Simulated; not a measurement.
**Formation energy of LuN in the rocksalt structure**

Level of theory: DFT, PBE with spin–orbit coupling, two-component spinors; plane waves to 420 eV with PAW datasets, 12×12×12 k-mesh, Gaussian smearing of 0.05 eV; PAW files: the program's generated set soft_2.

The start was a prototype's sites filled with these elements; the Crystallography Open Database holds the compound in this structure.

It takes space group Fm-3m (No. 225, cubic). Conventional cell: a = 4.757 Å, b = 4.757 Å, c = 4.757 Å, α = 90.00°, β = 90.00°, γ = 90.00°. Around Lu (site symmetry m-3m) lie 6 N at 2.38 Å. N (site symmetry m-3m) has 6 Lu at 2.38 Å as nearest neighbours. (Neighbours are counted to 15 % beyond the shortest distance.)

The elements were computed in their standard states (gases as isolated molecules) with the same datasets, cutoff and functional. Absolute energies hang on the potentials; compare differences alone.

Energy of the relaxed cell (2 atoms, smearing extrapolated to zero): -15137.096 eV. Elements, in eV/atom: Lu -14749.571, N -384.014.

What is the formation energy?

[-15137.096 − (1 × -14749.571 + 1 × -384.014)] / 2 = -1.76 eV/atom, or -169 kJ per mole of atoms.

The value is for 0 K, without zero-point energy and without any correction for the binding of gas molecules. The functional's error in the binding of N₂ enters directly. A negative value shows stability against the elements alone, not against other compounds or structures.

Formal charges Lu³⁺, N³⁻ balance and leave closed shells on every ion, yet the run finds no gap: the anions' valence bands overlap the cations' empty bands by 0.1 eV on the mesh. Semilocal functionals make gaps too small, by up to about 1 eV in such compounds, so the real crystal may have a narrow gap or be a semimetal.

The run behind this (2 atoms in its input, 2 SCF iterations) took 32 s of wall time on 4 threads of Arm Neoverse V1, with a peak memory of 0.66 GiB. Launch command: `dft run input.yaml --threads 4 --pin off --max-ram 8192MiB --backend cpu --events-out ev --progress --plain --runs-dir out`. The host was shared, so the time is rough. The program was a development build.
